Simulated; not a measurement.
# RhO2: a short molecular-dynamics run

What does RhO2 do over 30 steps of 1.5 fs under a Langevin thermostat and barostat at 600 K and 1 GPa? The cell is a randomly packed cell of 6 atoms, taken as it stands, without a relaxation.

Method: DFT PBE+D3(BJ) with three-body term, plane waves, PAW, scalar-relativistic, no spin polarisation.

## Step 1: The system as given

The cell holds 6 atoms (O4Rh2): a = 4.377 Å, b = 3.732 Å, c = 4.414 Å, α = 76.11°, β = 86.23°, γ = 89.68°.

Structure file:

```
Rh O
1.0
     4.37148   -0.17630   -0.12996
     0.18572    3.68867    0.53612
     0.43710    0.41473    4.37232
Rh O
2 4
Direct
  0.62316 0.12139 0.77437
  0.07801 0.08878 0.27999
  0.45108 0.54087 0.06822
  0.31611 0.65192 0.66905
  0.93572 0.58892 0.87273
  0.60704 0.77207 0.34414
```

## Step 2: The run

File input.yaml:

```yaml
crystal:
  lattice:
    - [4.371484, -0.176301, -0.129965]
    - [0.185724, 3.688673, 0.536123]
    - [0.437096, 0.414728, 4.37232]
  atoms:
    - { symbol: Rh, position: [0.623156, 0.121386, 0.774366] }
    - { symbol: Rh, position: [0.078011, 0.088779, 0.279993] }
    - { symbol: O, position: [0.451079, 0.540869, 0.068219] }
    - { symbol: O, position: [0.316115, 0.651923, 0.669047] }
    - { symbol: O, position: [0.935721, 0.588918, 0.872728] }
    - { symbol: O, position: [0.607045, 0.772075, 0.344136] }
kpoints:
  mp_grid: { grid: [3, 4, 4] }
magnetization:
  spin_polarized: false
scf:
  occupations: { method: cold, width: 0.15 }
  eigensolver: { kind: davidson }
hamiltonian:
  pseudopotentials: { kind: paw }
  xc: pbe
  dispersion: d3bjatm
basis:
  ecutwfc: 420
  xc_grid: 3
md:
  timestep: 1.5
  n_steps: 30
  ensemble: npt_langevin
  temperature: 600.0
  initial_velocities: maxwell_boltzmann
  seed: 629828
  pressure: 1.0
```

On the command line:

```bash
$ dft run input.yaml --threads 2 --pin off --max-ram 2560MiB --backend cpu --events-out ev --progress --plain --runs-dir out
```

The log of the run, cut to the lines that bear on the results:

```text
Warning: md: disabling space-group detection — thermal motion breaks the input geometry's symmetry, so no spatial operation reduces the k-mesh or symmetrises the density; time reversal is kept, so that k and −k are solved as one point where they differ and the mesh holds both, and exact [...]
Warning: RAYON_NUM_THREADS=2 ignored (pool sized by the plan → 2); use --threads N
[...]
Pseudopotentials: kind: paw
Pseudopotential: Rh, paw, valence charge 17, recommended cutoff 420 eV (normal), Rh.paw
Pseudopotential: O, paw, valence charge 6, recommended cutoff 420 eV (normal), O.paw
Functional definition: PBE
[...]
Crystal: 6 atoms, lattice volume = 69.833 Å³
Basis set: ecut = 420 eV (smoothed over ±3.0 %; plane waves to 437.0 eV, density to 1747.9 eV), 1465 PW (Γ), exchange–correlation on 90×81×96 points (27 copies of the dense FFT grid, shifted against one another)
Bands: 35, of which v1, the nominal top of the filled ones, is band 29 counted from 1 (28 counted from 0)
Symmetry: 1 space group operations
k-points: 26 of 48 (time reversal used)
[...]
SCF iter   1: F=—  HF=-15060.387865 eV  |F-HF|=—  |Δ(HF+E_count)|=         —  Δρ=1.45e-2  dr2=4.95e-2  ethr=1.77e-3  ⟨swp⟩=5.3  Hψ=3535  notcnv=0
[...]
md step     0: t =     0.00 fs  T =   500.0 K  F+E_penalty+E_count = -15060.38090429 eV  E_kin = 0.387780 eV  conserved = -15059.77680194 eV  P_inst = -12.0681 GPa  V = 69.8330 Å³  selection 1  (9 SCF iters)
[...]
md step     1: t =     1.50 fs  T =   458.9 K  F+E_penalty+E_count = -15060.32186440 eV  E_kin = 0.355890 eV  conserved = -15059.77677194 eV  P_inst = -11.6247 GPa  V = 69.8092 Å³  selection 1  (8 SCF iters, 3 dispersion substeps)
[...]
SCF iter   8: F=-15060.295033 eV  HF=-15060.295033 eV  |F-HF|=5.46e-11  |Δ(HF+E_count)|=   2.22e-9  S|Δr|=    0.00e0  Δρ=1.59e-6  dr2=1.68e-9  ethr=1.64e-11  ⟨swp⟩=2.8  Hψ=1760  notcnv=0
[...]
```

## Step 3: The output, continued

Output, continued, cut to the lines that bear on the results:

```text
[...]
md step     2: t =     3.00 fs  T =   363.7 K  F+E_penalty+E_count = -15060.29503322 eV  E_kin = 0.282108 eV  conserved = -15059.77681482 eV  P_inst = -11.3454 GPa  V = 69.7478 Å³  selection 1  (8 SCF iters, 3 dispersion substeps)
[...]
md step     9: t =    13.50 fs  T =  1372.1 K  F+E_penalty+E_count = -15060.99881209 eV  E_kin = 1.064157 eV  conserved = -15059.77644395 eV  P_inst = -9.4647 GPa  V = 68.6382 Å³  selection 1  (7 SCF iters, 3 dispersion substeps)
[...]
md step    16: t =    24.00 fs  T =  3152.7 K  F+E_penalty+E_count = -15062.69150110 eV  E_kin = 2.445117 eV  conserved = -15059.78396438 eV  P_inst = -2.0235 GPa  V = 66.6810 Å³  selection 1  (7 SCF iters, 3 dispersion substeps)
[...]
  atom   3  O     -0.88931805    -0.48974623    -1.04985023
  atom   4  O      3.76020623    -1.77206158     0.50858276
  atom   5  O      1.28757418     2.10919626     0.06252999
  atom   6  O     -3.50395342     0.94097325     1.69141498
[...]
--- Stress (GPa, compression-positive) ---
       39.038939      -1.441854      12.189960
       -1.441865       3.529202      -2.377238
       12.189970      -2.377253      12.730737
  P = ⅓ Tr σ = 18.4330 GPa (184.330 kbar)
--- MD trajectory: 30 steps, t = 0.0 → 45.0 fs ---
  final state: T = 2690.7 K   F+E_penalty+E_count = -15062.52783353 eV   E_kin = 2.086771 eV
  conserved energy: peak-to-peak 1.315e-2 eV (2.192e-3 eV/atom) at the most on one of 2 selections of grids, which stood over 40.5 fs
  cell: V = 63.7959 Å³ at the end; means of 31 rows, the approach among them: V = 66.8317 Å³, P_inst = 2.5235 GPa
  mean static stress (GPa): xx 10.9390  yy -13.8162  zz 3.4381  yz 1.8929  xz 3.1789  xy -6.0041
  the result is of one more SCF, on plane waves selected at the last cell: its energy does not rank with the rows'
```

It took 2.1 min on 2 threads of Arm Neoverse V1, shared host; peak memory 0.38 GiB.

## Step 4: What the atoms did

The trajectory, every 2 steps (energies from step 0); msd is the mean square displacement from the start, the centre of mass held:

```tsv
time (fs)	T (K)	potential energy change (meV/atom)	conserved energy change (meV/atom)	volume (Å³/atom)	pressure (GPa)	msd O (Å²)	msd Rh (Å²)
0.0	500	0.0	0.00	11.64	-12.1	0.000	0.000
3.0	364	14.3	0.00	11.62	-11.3	0.001	0.000
6.0	499	9.4	0.04	11.60	-10.7	0.003	0.000
9.0	729	-18.3	0.07	11.54	-10.1	0.007	0.000
12.0	1111	-68.0	0.08	11.48	-9.7	0.014	0.001
15.0	1614	-143.6	-0.04	11.40	-9.2	0.026	0.001
18.0	2092	-233.2	-0.34	11.32	-8.2	0.047	0.001
21.0	2609	-320.1	-0.80	11.22	-5.8	0.078	0.002
24.0	3153	-385.1	-1.19	11.11	-2.0	0.123	0.002
27.0	3189	-409.6	-1.43	11.00	2.9	0.181	0.003
30.0	2976	-380.4	-1.34	10.88	9.3	0.247	0.004
33.0	2388	-307.4	-0.49	10.78	16.0	0.316	0.004
36.0	1787	-236.4	0.42	10.71	21.5	0.378	0.005
39.0	1804	-220.4	0.74	10.65	24.5	0.425	0.005
42.0	2059	-269.0	0.25	10.63	24.1	0.456	0.006
45.0	2691	-357.8	-0.57	10.63	21.9	0.474	0.007
```

time (fs), T (K) and a bar:
```
      0.0        500 #
      1.5        459 
      4.5        442 
      6.0        499 #
      7.5        634 ##
     10.5        791 ####
     12.0       1111 #######
     13.5       1372 ##########
     15.0       1614 ############
     18.0       2092 #################
     19.5       2426 #####################
     21.0       2609 ######################
     24.0       3153 ############################
     25.5       3332 ##############################
     27.0       3189 #############################
     30.0       2976 ##########################
     31.5       2667 #######################
     33.0       2388 ####################
     34.5       2067 #################
     37.5       1832 ##############
     39.0       1804 ##############
     40.5       1840 ###############
     43.5       2414 ####################
     45.0       2691 #######################
```

Bonds that form or break, judged by distance (formed within 1.15 times the sum of covalent radii and held on average over 12 fs, broken when stretched by half; pairs already stretched at the start don't count as bonds):

```tsv
time (fs)	bond	event
40.5	O4–O5	forms
```

## Step 5: Snapshots as a file

Positions (Å) and forces (eV/Å):

```xyz
6
Lattice="4.366 -0.176 -0.130 0.185 3.684 0.535 0.437 0.414 4.367" Properties=species:S:1:pos:R:3:forces:R:3 pbc="T T T" time_fs=6.0 T=499 dE=0.0564
Rh    3.088    0.659    3.374    0.739   -0.063    0.033
Rh    0.472    0.419    1.259   -0.235    0.271   -0.196
O     2.140    1.983    0.455   -0.157   -0.693    1.858
O     1.760    2.625    3.225   -2.258    1.023   -1.183
O     4.581    2.348    4.036   -0.006   -1.539   -0.251
O     2.949    2.877    1.818    1.917    1.002   -0.262
6
Lattice="4.351 -0.175 -0.129 0.185 3.671 0.534 0.435 0.413 4.352" Properties=species:S:1:pos:R:3:forces:R:3 pbc="T T T" time_fs=12.0 T=1111 dE=-0.4078
Rh    3.093    0.652    3.372    0.777    0.050    0.211
Rh    0.463    0.411    1.255   -0.350   -0.043   -0.003
O     2.174    2.010    0.412   -0.113   -0.304    1.693
O     1.667    2.638    3.189   -2.992    0.961   -1.222
O     4.559    2.276    4.040    0.633   -1.734   -0.671
O     2.988    2.881    1.787    2.045    1.070   -0.009
6
Lattice="4.337 -0.175 -0.129 0.184 3.659 0.532 0.434 0.411 4.338" Properties=species:S:1:pos:R:3:forces:R:3 pbc="T T T" time_fs=16.5 T=1863 dE=-1.1258
Rh    3.094    0.644    3.366    0.769    0.200    0.429
Rh    0.454    0.408    1.253   -0.337   -0.337    0.043
O     2.208    2.021    0.405   -0.245   -0.221    1.375
O     1.554    2.655    3.145   -3.154    0.825   -1.135
O     4.548    2.192    4.025    1.021   -1.586   -1.021
O     3.044    2.884    1.760    1.946    1.120    0.308
6
Lattice="4.312 -0.174 -0.128 0.183 3.638 0.529 0.431 0.409 4.313" Properties=species:S:1:pos:R:3:forces:R:3 pbc="T T T" time_fs=22.5 T=2896 dE=-2.1381
Rh    3.091    0.630    3.347    0.558    0.356    0.557
Rh    0.443    0.406    1.246   -0.180   -0.590   -0.091
O     2.253    2.025    0.413   -1.044   -0.374    0.632
O     1.352    2.680    3.064   -1.708    0.136   -0.597
O     4.540    2.041    3.989    0.996   -0.709   -1.412
O     3.120    2.899    1.725    1.378    1.181    0.912
6
Lattice="4.282 -0.173 -0.127 0.182 3.613 0.525 0.428 0.406 4.283" Properties=species:S:1:pos:R:3:forces:R:3 pbc="T T T" time_fs=28.5 T=3143 dE=-2.4100
Rh    3.089    0.613    3.316   -0.083    0.378    0.299
Rh    0.437    0.402    1.239    0.053    0.240   -0.681
O     2.267    2.014    0.437   -1.710   -0.492   -0.317
O     1.119    2.709    2.959    1.602   -1.497    0.629
O     4.547    1.874    3.919    0.138    0.341   -1.373
O     3.209    2.921    1.729    0.000    1.030    1.443
6
Lattice="4.261 -0.172 -0.127 0.181 3.596 0.523 0.426 0.404 4.262" Properties=species:S:1:pos:R:3:forces:R:3 pbc="T T T" time_fs=33.0 T=2388 dE=-1.8447
Rh    3.085    0.600    3.292   -0.785    0.001    0.122
Rh    0.431    0.398    1.235    1.184    2.258   -1.796
O     2.251    2.002    0.471   -1.845   -0.517   -0.895
O     0.975    2.706    2.883    4.166   -3.138    2.104
O     4.547    1.749    3.849   -0.361    0.697   -1.002
O     3.272    2.960    1.754   -2.358    0.699    1.467
6
Lattice="4.244 -0.171 -0.126 0.180 3.581 0.521 0.424 0.403 4.245" Properties=species:S:1:pos:R:3:forces:R:3 pbc="T T T" time_fs=39.0 T=1804 dE=-1.3221
Rh    3.083    0.583    3.272   -2.155   -0.999   -0.164
Rh    0.432    0.407    1.230    3.469    3.600   -2.219
O     2.208    1.980    0.502   -1.571   -0.560   -1.121
O     0.866    2.651    2.832    5.223   -3.660    2.564
O     4.541    1.606    3.756    0.140    1.085   -0.497
O     3.303    3.046    1.819   -5.105    0.535    1.437
6
Lattice="4.242 -0.171 -0.126 0.180 3.579 0.520 0.424 0.402 4.243" Properties=species:S:1:pos:R:3:forces:R:3 pbc="T T T" time_fs=45.0 T=2691 dE=-2.1469
Rh    3.089    0.567    3.262   -3.789   -2.099   -0.570
Rh    0.445    0.429    1.224    3.135    1.310   -0.642
O     2.144    1.962    0.510   -0.889   -0.490   -1.050
O     0.862    2.527    2.845    3.760   -1.772    0.509
O     4.548    1.501    3.677    1.288    2.109    0.063
O     3.252    3.166    1.913   -3.504    0.941    1.691
```

## Step 6: What came out

| quantity | value |
| --- | --- |
| length | 30 steps of 1.5 fs |
| temperature, first and last step | 500 and 2691 K |
| temperature, second half | mean 2515 K, from 1787 to 3332 K |
| potential energy, second half | -319 meV/atom from the start |
| largest change of the conserved energy | 1.45 meV/atom |
| volume, first and last step | 11.64 and 10.63 Å³/atom |
| mean square displacement, second half | O 0.313, Rh 0.004 Å² |

**Reading.** Against a set 600 K the second half averages 2515 K with a spread of 543 K (in equilibrium 6 atoms would scatter by about 200 K, over a far longer run). The conserved energy strays from its start by at most 1.45 meV/atom, 0.6 % of the mean kinetic energy, which is good for a step of 1.5 fs. Bonds change: the first event comes at 40.5 fs (O4–O5 forms). Over the second half O atoms stand 0.6 Å (root mean square) from where they began, and the farthest move is 1.0 Å. The volume changes by -8.6 % from first to last step, and is still moving at the end, so it is no equilibrium value. Settings off the usual here: basis.xc_grid, scf.eigensolver.kind, hamiltonian.dispersion. A run of 45 fs with 6 atoms shows the motion but fixes no equilibrium value. The k-mesh is coarse.
